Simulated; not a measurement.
Input

```yaml
crystal:
  lattice:
    - [-3.5025784946, 3.5021320448, 1.4387597046]
    - [3.5021320448, -3.5025784946, 1.4387597046]
    - [1.831160586, 1.831160586, -1.4395773781]
  atoms:
    - { symbol: Ta, position: [0.9999358771, 6.41229e-05, 0.0] }
    - { symbol: Ta, position: [0.7500641229, 0.2499358771, 0.5] }
hamiltonian:
  xc: r2scan
  pseudopotentials:
    kind: paw_fr
    paw:
      Ta: "pseudopotentials/Ta.paw"
basis:
  ecutwfc: 500
  fft_grid_basis: typed
kpoints:
  mp_grid: { grid: [13, 13, 12], shift: [0, 0, 0] }
magnetization:
  noncollinear: true
  spin_orbit: true
scf:
  occupations: { method: fermi_dirac, width: 0.1 }
output:
  write_density: true
  write_potential: true
  elf: true
  volumetric_format: npy
```

Terminal output

```
Engine: dft, x86_64-unknown-linux-gnu
Pseudopotentials: kind: paw_fr
Pseudopotential: Ta, paw_fr, valence charge 13, recommended cutoff 500 eV (meta_gga) 
Functional definition: r2SCAN
  parameter k0 = 0.174
  parameter k1 = 0.065
  parameter a1 = 4.9479
  exchange = r2scan_x(k0 = k0, k1 = k1, a1 = a1)
  correlation = r2scan_c
non-collinear run that drives no moment, with spin-orbit: no starting moment large enough to seed its density (crystal.atoms[].spin), no starting occupations that ask for one, no magnetisation constraint and no magnetic field, so the semilocal B_xc is pinned to zero
Crystal: 2 atoms, lattice volume = 36.905 Å³
Basis set: ecut = 500 eV, 951 PW (Γ), exchange–correlation on 160×160×96 points (64 copies of the dense FFT grid, shifted against one another)
Bands: 34, of which v1, the nominal top of the filled ones, is band 26 counted from 1 (25 counted from 0)
Symmetry: 4 space group operations + 4 with time reversal
Magnetic group: BNS 15.86 (UNI 93), of the structure as read, at distance tolerance 3.3e-5 Å
k-points: 553 of 2028
Projection manifold: j_resolved (fully-relativistic pseudo-atomic orbitals)
Non-local potential: Ta, projectors of the file, l = 0: 3, l = 1: 4, l = 2: 4, l = 3: 2
PAW form: soft (Blöchl's): semilocal exchange-correlation on the pseudo side does not see the compensation charge
PAW frozen core: Ta, regenerated for the run's functional (the file was generated under x = pbe(κ = 0.804, μ = 0.2195149727645171), c = pbe(β = 0.06672455060314922))
PAW one-centre angular grid: Ta, 590 points (default); XC on 160 Gauss nodes
Initial density: superposition of atomic densities (chi_scale 0.1, normalization cell)
Initial wavefunctions: pseudopotential atomic-orbital guess
Functional: x = r2scan, c = r2scan; τ floored in thin density (d = 2e-4 eV/Å³)
iter 1 solved again at ethr=2.15e-3 eV; its pass at ethr=3.10e-3 eV (dr2=5.59e-1 eV) is discarded
SCF iter   1: F=—  HF=-19840.532304 eV  |F-HF|=—  |Δ(HF+E_count)|=         —  Δρ=4.25e-2  dr2=5.63e-1  dr2_τ=6.01e-3  dr2_m=0.00e0 (ungated)  ethr=2.15e-3  |M|=0.00e0 ∫|m|=0.00e0 μB  |m|>n=0.0e0 m-floor=0.0e0 τ_xc=0.0e0  β_m=0.30  ⟨swp⟩=1.1  Hψ=57607  notcnv=0
SCF iter   2: F=—  HF=-19840.614144 eV  |F-HF|=—  |Δ(HF+E_count)|=   8.18e-2  Δρ=3.36e-2  dr2=3.35e-1  dr2_τ=3.33e-3  dr2_m=0.00e0 (ungated)  ethr=2.15e-3  |M|=0.00e0 ∫|m|=0.00e0 μB  |m|>n=0.0e0 m-floor=0.0e0 τ_xc=0.0e0  β_m=0.65  ⟨swp⟩=2.0  Hψ=11220  notcnv=0
SCF iter   3: F=—  HF=-19840.627054 eV  |F-HF|=—  |Δ(HF+E_count)|=   1.29e-2  Δρ=2.28e-3  dr2=1.75e-3  dr2_τ=1.68e-4  dr2_m=0.00e0 (ungated)  ethr=1.29e-3  |M|=0.00e0 ∫|m|=0.00e0 μB  |m|>n=0.0e0 m-floor=0.0e0 τ_xc=0.0e0  β_m=0.70  ⟨swp⟩=2.7  Hψ=17158  notcnv=0
SCF iter   4: F=—  HF=-19840.627147 eV  |F-HF|=—  |Δ(HF+E_count)|=   9.37e-5  Δρ=4.90e-4  dr2=4.17e-5  dr2_τ=1.47e-5  dr2_m=0.00e0 (ungated)  ethr=6.71e-6  |M|=0.00e0 ∫|m|=0.00e0 μB  |m|>n=0.0e0 m-floor=0.0e0 τ_xc=0.0e0  β_m=0.75  ⟨swp⟩=2.0  Hψ=17339  notcnv=0
SCF iter   5: F=—  HF=-19840.627079 eV  |F-HF|=—  |Δ(HF+E_count)|=   6.83e-5  Δρ=1.63e-4  dr2=7.66e-6  dr2_τ=8.76e-8  dr2_m=0.00e0 (ungated)  ethr=1.60e-7  |M|=0.00e0 ∫|m|=0.00e0 μB  |m|>n=0.0e0 m-floor=0.0e0 τ_xc=0.0e0  β_m=0.76  ⟨swp⟩=2.0  Hψ=16786  notcnv=0
SCF iter   6: F=—  HF=-19840.627085 eV  |F-HF|=—  |Δ(HF+E_count)|=   6.02e-6  Δρ=9.13e-5  dr2=1.31e-5  dr2_τ=4.20e-8  dr2_m=0.00e0 (ungated)  ethr=2.95e-8  |M|=0.00e0 ∫|m|=0.00e0 μB  |m|>n=0.0e0 m-floor=0.0e0 τ_xc=0.0e0  β_m=0.55  ⟨swp⟩=2.0  Hψ=15489  notcnv=0
SCF iter   7: F=-19840.627082 eV  HF=-19840.627082 eV  |F-HF|=6.07e-8  |Δ(HF+E_count)|=   2.91e-6  Δρ=2.31e-5  dr2=7.51e-8  dr2_τ=3.57e-9  dr2_m=0.00e0 (ungated)  ethr=3.85e-10  |M|=0.00e0 ∫|m|=0.00e0 μB  |m|>n=0.0e0 m-floor=0.0e0 τ_xc=0.0e0  ⟨swp⟩=3.4  Hψ=38008  notcnv=0
SCF 1 converged in 7 iterations: F = -19840.627082 eV  dr2 = 7.51e-8
SCF converged after 7 iterations
Magnetization: |M| = 0.0000 μB,  M = (+0.0000, +0.0000, +0.0000) μB
Absolute magnetization: 0.0000 μB (∫|m|)
  site 0: m = (+0.0000, +0.0000, +0.0000) μB, |m| = 0.0000 μB  (R = 1.19 Å)
  site 1: m = (+0.0000, +0.0000, +0.0000) μB, |m| = 0.0000 μB  (R = 1.19 Å)
Free energy (F): -19840.627082 eV
Harris-Foulkes:  -19840.627082 eV  (|F-HF|=6.07e-8)
Internal energy: -19840.555801 eV  (E = F + TS)
E sigma→0 (E₀):  -19840.591442 eV
Entropy (-TS):   -0.071281 eV (-35.641 meV/atom)
Fermi energy:    18.168071 eV
--- Per-component energies (eV) ---
  E_band       = -251.318681
  E_kinetic    = 732.516221
  E_local      = -1130.255191  (includes V_loc(G=0)·N_el)
  E_nonlocal   = 23.100636
  E_hartree    = 391.763989
  E_xc         = -407.727654
  E_vxc        = -442.829497  (∫ρ·V_xc dr)
  E_paw        = -16791.732651  (= ΣΔE_a)
  E_vpaw       = -239.682361  (= ΣTr[D̂ρ^β])
  E_aug_tail   = 0.000156  (compensation charges beyond the density's cutoff)
  E_vtau       = 22.306902  (kinetic-family band-sum trace: ∫τ·v_τ [+ j·A + Jᵃ·Aᵃ] dr)
  E_ewald      = -2656.656062
  E_core_change = -1.565246  (= ΣΔE_core)
  E_smearing   = -0.071281  (= −TS)
  E_closure    = 0.000000  (closes the sum)
  Σ components = -19840.627082   (vs F -19840.627082, Δ=0.00e0)
--- Band table (eV; the first three rows and the last of 553) ---
  k-point 0: bands = ["-50.8255", "-50.8255", "-50.7195", "-50.7195", "-22.9652", "-22.9652", "-22.6570", "-22.6570", "-14.7198", "-14.7198", "-13.8409", "-13.8409", "-13.7506", "-13.7506", "-13.7262", "-13.7262", "9.8037", "9.8037", "13.4738", "13.4738", "17.7801", "17.7801", "18.4747", "18.4747", "18.5502", "18.5502", "19.5922", "19.5922", "19.8703", "19.8703", "20.1656", "20.1656", "20.5889", "20.5889"]
  k-point 1: bands = ["-50.8190", "-50.8190", "-50.7165", "-50.7165", "-22.9721", "-22.9721", "-22.6758", "-22.6758", "-14.7177", "-14.7177", "-13.8875", "-13.8875", "-13.7856", "-13.7856", "-13.7609", "-13.7609", "10.0633", "10.0633", "13.7514", "13.7514", "17.7452", "17.7452", "18.1804", "18.1804", "18.2684", "18.2684", "19.6002", "19.6002", "20.0860", "20.0860", "20.2369", "20.2369", "20.3070", "20.3070"]
  k-point 2: bands = ["-50.8006", "-50.8006", "-50.7086", "-50.7086", "-22.9904", "-22.9904", "-22.7284", "-22.7284", "-14.7135", "-14.7135", "-14.0094", "-14.0094", "-13.9349", "-13.9349", "-13.7988", "-13.7988", "10.7977", "10.7977", "14.5074", "14.5074", "17.4884", "17.4884", "17.4958", "17.4958", "17.6556", "17.6556", "19.2186", "19.2186", "20.0740", "20.0740", "20.7438", "20.7438", "20.8025", "20.8025"]
  k-point 552: bands = ["-50.7006", "-50.7006", "-50.7006", "-50.7006", "-23.0140", "-23.0140", "-23.0136", "-23.0136", "-14.7613", "-14.7613", "-14.7464", "-14.7464", "-14.0353", "-14.0353", "-14.0201", "-14.0201", "13.6306", "13.6306", "13.6314", "13.6314", "16.0654", "16.0654", "16.0685", "16.0685", "19.6268", "19.6268", "19.6506", "19.6506", "21.5442", "21.5442", "21.5677", "21.5677", "24.7838", "24.7838"]
```

Command:

```sh
dft run input.yaml --threads 1 --pin off --max-ram 3584MiB --backend cpu --events-out ev --progress --plain --runs-dir out
```

On 1 thread of Intel(R) Xeon(R) Platinum 8259CL CPU @ 2.50GHz (Skylake/Cascade Lake) (shared host) this took about 410 s of wall time and 390 s of CPU time.
